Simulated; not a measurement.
# ZnBr2: input and output

The input, for the program (plane waves, PAW):

```yaml
crystal:
  lattice:
    - [5.77403968, 3.39166495, -0.03596396]
    - [-1.95225446, 3.43942587, 0.07581956]
    - [-0.07523046, -2.196944, 5.9648783]
  atoms:
    - { symbol: Zn, position: [0.993345, 0.018952, 0.023315] }
    - { symbol: Zn, position: [0.472975, 0.564397, 0.003883] }
    - { symbol: Br, position: [0.133102, 0.390739, 0.767099] }
    - { symbol: Br, position: [0.611334, 0.854592, 0.774571] }
    - { symbol: Br, position: [0.403647, 0.145011, 0.269374] }
    - { symbol: Br, position: [0.868098, 0.662044, 0.2405] }
kpoints:
  mp_grid: { grid: [3, 5, 3], shift: [0.5, 0.0, 0.0] }
magnetization:
  spin_polarized: false
scf:
  occupations: { method: fermi_dirac, width: 0.0353 }
  lower_state_search: "off"
  max_iter: 200
hamiltonian:
  pseudopotentials: { kind: paw }
  xc: r2scan
basis:
  ecutwfc: 500
  fft_grid_basis: typed
output:
  forces: true
  stress: true
  eigenvalues: true
  populations: true
  elf: true
  write_potential: true
  volumetric_format: npy
  dos:
    e_range: [-12, 8]
    de: 0.05
    projected: { site_lists: { Br: [Br], Zn: [Zn] } }
checkpoint:
  read: saved_state
```

The run starts from an earlier solution of this cell. 

Output (shortened):

```
Free energy (F): -17828.1555 eV
Harris-Foulkes:  -17828.1555 eV  (|F-HF|=1.79e-7)
Internal energy: -17828.1555 eV  (E = F + TS)
E sigma→0 (E₀):  -17828.1555 eV
Fermi energy:    4.5900 eV
--- Per-component energies (eV) ---
  E_band       = -120.3313
  E_kinetic    = 793.6062
  E_local      = -5430.0388  (includes V_loc(G=0)·N_el)
  E_nonlocal   = 1525.3325
  E_hartree    = 2200.7383
  E_xc         = -1246.2422
  E_vxc        = -557.9235  (∫ρ·V_xc dr)
  E_paw        = -12791.0788  (= ΣΔE_a)
  E_vpaw       = -880.5946  (= ΣTr[D̂ρ^β])
  E_aug_tail   = -0.0001  (compensation charges beyond the density's cutoff)
  E_vtau       = 27.8139  (kinetic-family band-sum trace: ∫τ·v_τ [+ j·A + Jᵃ·Aᵃ] dr)
  E_ewald      = -2879.4747
  E_core_change = -0.9980  (= ΣΔE_core)
  E_smearing   =  0.0000  (= −TS)
--- Forces (eV/Å), atoms counted from 1 ---
  atom   1  Zn    -0.0660     0.2175    -0.1551
  atom   2  Zn     0.2352    -0.2917     0.4529
  atom   3  Br    -0.3888    -0.3727     0.3532
  atom   4  Br     0.1925     0.8328    -0.3958
  atom   5  Br    -0.6170    -0.1571    -0.4571
  atom   6  Br     0.6441    -0.2286     0.2020
--- Stress (GPa, compression-positive) ---
       -1.1716       0.0850       0.3466
        0.0850      -3.3704      -1.2086
        0.3466      -1.2086       1.1418
  P = ⅓ Tr σ = -1.1334 GPa (-11.334 kbar)
--- Löwdin populations: 6 sites ---
  site symbol       q [e]
     0     Zn     10.7230
     1     Zn     10.7043
     2     Br      7.5257
     3     Br      7.5645
     4     Br      7.5534
     5     Br      7.5328
  spilling = 0.0076 (of n_electrons = 52.0000)
```

Absolute energies hang on the potentials; compare differences alone.

Origin: a known structure type with other elements, at an estimated volume, so it need not be a known compound.

Timing: the run behind this (6 atoms in its input) took 31 s (wall time) on one thread (processor not recorded). The program was a development build.
